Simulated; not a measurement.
YbS: Hubbard U by linear response, PBE +U (Yb: linear-response) (computed with an electronic-structure code, plane waves, PAW)

```cif
data_structure
_symmetry_space_group_name_H-M 'Fm-3m'
_symmetry_Int_Tables_number 225
_cell_length_a 5.6770
_cell_length_b 5.6770
_cell_length_c 5.6770
_cell_angle_alpha 90.000
_cell_angle_beta 90.000
_cell_angle_gamma 90.000
_cell_volume 182.96
loop_
_atom_site_label
_atom_site_type_symbol
_atom_site_symmetry_multiplicity
_atom_site_Wyckoff_symbol
_atom_site_fract_x
_atom_site_fract_y
_atom_site_fract_z
_atom_site_occupancy
Yb1 Yb 4 b 0.50000 0.00000 0.00000 1
S1 S 4 a 0.00000 0.00000 0.00000 1
```

Run with:

```bash
dft run input.yaml --threads 4 --pin off --max-ram 6144MiB --backend cpu --events-out ev --progress --plain --runs-dir out
```

The input:

```yaml
crystal:
  lattice:
    - [0.0, 2.838498843, 2.838498843]
    - [2.838498843, 0.0, 2.838498843]
    - [2.838498843, 2.838498843, 0.0]
  atoms:
    - { symbol: Yb, position: [0.5, 0.5, 0.5] }
    - { symbol: S, position: [0.0, 0.0, 0.0] }
basis:
  ecutwfc: 420
  ecutrho_ratio: 4
kpoints:
  mp_grid: { grid: [8, 8, 8] }
hamiltonian:
  xc: pbe
  hubbard:
    sites: [{ species: Yb, l: f, u_eff: linear-response }]
    lr: { qmesh: [1, 1, 1] }
scf:
  occupations: { method: gaussian, width: 0.05 }
output:
  forces: true
  stress: true
  eigenvalues: true
  populations: true
  hubbard: { sites: [{ species: Yb, l: f }] }
  dos: { projected: true, de: 0.02 }
  write_density: true
  write_potential: true
  elf: true
  volumetric_format: npy
```

Output (shortened):

```
Yb: projections on atomic orbitals take those of the free atom [Kr 4d10] 4f14 5s2 5p6 5d0 6s2, of charge +0.00 (hamiltonian.pseudopotentials.projection_atoms); the dataset's partial waves leave at most 1.5e-4 of an orbital's norm unspanned inside its sphere
S: projections on atomic orbitals take those of the free atom [Ne] 3s2 3p4, of charge +0.00 (hamiltonian.pseudopotentials.projection_atoms); the dataset's partial waves leave at most 1.6e-7 of an orbital's norm unspanned inside its sphere
Engine: dft, aarch64-unknown-linux-gnu
davidson cushion auto → off  (block headroom 4 ≥ Hubbard manifold empty extent 1; pin scf.eigensolver.cushion to override)
LR-U cycle 1: input U_eff = [0.000] eV
Crystal: 2 atoms, lattice volume = 45.740 Å³
[…]
LR-U reference ψ shed before the perturbed-orbit SCFs — 0.01 GiB of wavefunction and exchange-operator storage released
LR-U cycle 1: largest |computed − input| of the U and V asked for = 7.0181 eV
LR-U result after 1 cycle(s), on the 1×1×1 q mesh at shift [0, 0, 0]:
[…]
SCF iter   8: F=—  HF=-14700.969412 eV  |F-HF|=—  |Δ(HF+E_count)|=   2.83e-7  Δρ=1.87e-5  dr2=1.07e-7  ethr=3.33e-10  ⟨swp⟩=13.4  Hψ=5955  notcnv=0
SCF iter   9: F=-14700.969412 eV  HF=-14700.969412 eV  |F-HF|=1.35e-8  |Δ(HF+E_count)|=   5.28e-8  Δρ=5.55e-6  dr2=1.12e-8  ethr=3.33e-10  ⟨swp⟩=9.9  Hψ=4241  notcnv=0
SCF 2 converged in 9 iterations: F = -14700.969412 eV  dr2 = 1.12e-8
SCF converged after 9 iterations
Free energy (F): -14700.969412 eV
Harris-Foulkes:  -14700.969412 eV  (|F-HF|=1.35e-8)
Internal energy: -14700.969412 eV  (E = F + TS)
E sigma→0 (E₀):  -14700.969412 eV
Fermi energy:    11.013303 eV
--- Forces (eV/Å), atoms counted from 1 ---
  atom   1  Yb     0.00000000    -0.00000000     0.00000000
  atom   2  S     -0.00000000     0.00000000    -0.00000000
--- Stress (GPa, compression-positive) ---
        1.353542      -0.000000       0.000000
       -0.000000       1.353542       0.000000
        0.000000       0.000000       1.353542
  P = ⅓ Tr σ = 1.3535 GPa (13.535 kbar)
--- Löwdin populations: 2 sites ---
  site symbol       q [e]
     0     Yb     23.8090
     1      S      6.1556
  spilling = 0.001182 (of n_electrons = 30.000000)
--- Occupation matrices: 1 shell (run DFT+U table (all-electron-ortho-atomic); ε = 1.40e-3) ---
  Yb0 f_4F: site group Oh (m-3m)
  Yb0 f_4F -      Tr n = 6.9783  λ = 0.996 0.996 0.996 0.998 0.998 0.998 0.998  [3× z3 0.33 (T1u 1.00) T1u(1.00) | 4× z(x2-y2) 0.25 (T2u 0.75) T2u(0.75)]
  Tr n, λ and their labels are of the run-group-symmetrised matrices; stabiliser: 96 of 96 elements of G0×{1,Θ} (closed), max defect 5.4e-15 at τ = 3.0e-4
```

In short: Hubbard U for Yb (atom 1) = 7.02 eV from χ0 = -0.212 and χ = -0.0852 eV⁻¹; gap on the mesh 1.19 eV; pressure 1.4 GPa.

Time: 3.8 s on 4 threads of Arm Neoverse V2, on a shared host, peak memory 0.41 GiB.

Caveats: U wasn't tested against a finer q mesh; near a full or half-full shell U depends strongly on the state from which it is measured; spin–orbit coupling is left out; stress loosely converged.
